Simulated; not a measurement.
Theory: DFT PBE, scalar-relativistic, plane waves, PAW. Settings: cutoff 420 eV, Γ-centred meshes spaced at most about 0.3 Å⁻¹, and about 0.25 Å⁻¹ or finer for metals (2π included), Gaussian smearing. Spin is collinear.

All energies are static (0 K, no zero-point motion).

Two forms of Co2Ru were relaxed alike.

A. (parallel moments up to 1.8 μB)

```
CELL_PARAMETERS angstrom
0.00000 3.30897 3.30897
3.30897 0.00000 3.30897
3.30897 3.30897 0.00000
ATOMIC_POSITIONS crystal
Co 0.62500 0.62500 0.62500
Co 0.12500 0.62500 0.62500
Co 0.62500 0.62500 0.12500
Co 0.62500 0.12500 0.62500
Ru 0.00000 0.00000 0.00000
Ru 0.25000 0.25000 0.25000
```

B. (opposed, unequal moments (Co +1.6, Co -1.2 μB) on the magnetic atoms, averaged by element; signs in the order of the file + + + 0 0 −)

```
CELL_PARAMETERS angstrom
2.61222 0.00000 0.00000
-1.30611 2.26225 0.00000
0.00000 0.00000 12.16263
ATOMIC_POSITIONS crystal
Co 0.00000 0.00000 0.33896
Co 0.00000 0.00000 0.66104
Co 0.33333 0.66667 0.50000
Ru 0.33333 0.66667 0.16869
Ru 0.33333 0.66667 0.83131
Co 0.00000 0.00000 0.00000
```

Question: Which form is favoured at zero pressure, and by what margin per atom?

Answer: B is lower, by 88 meV/atom. A has the cubic Laves (C15) type, space group Fd-3m (No. 227), 12.1 Å³/atom and no gap on its mesh; B has Co and Ru ordered on hcp sites, space group P-6m2 (No. 187), 12.0 Å³/atom and no gap. Counting all near atoms (those within 1.25 times the shortest distance at each site; a plus sign parts nearer from farther groups), A has Co 6+6, Ru 16 and B has Co 12, Ru 12. Their magnetic states differ too, which can make part of the margin. Even the lower one lies +0.11 eV/atom against the reference forms of the elements (uncorrected), so neither is stable at this level. In A, Co is surrounded by 6 Co at 2.34 Å and 6 Ru at 2.74 Å; around Ru lie 12 Co at 2.74 Å and 4 Ru at 2.87 Å. In B, around Co on a site of symmetry 3m lie 9 Co at 2.47–2.61 Å and 3 Ru at 2.56 Å; Co on a site of symmetry -6m2 is surrounded by 12 Co at 2.47–2.61 Å; around Ru lie 6 Co at 2.55–2.56 Å and 6 Ru at 2.61 Å; 1 more site not described. Both come from invented guesses.

The magnetic state reached may not be the lowest. Cells relaxed within their symmetry can be saddle points. Some candidate types were left out of the draw beforehand, so a known form may be missing.
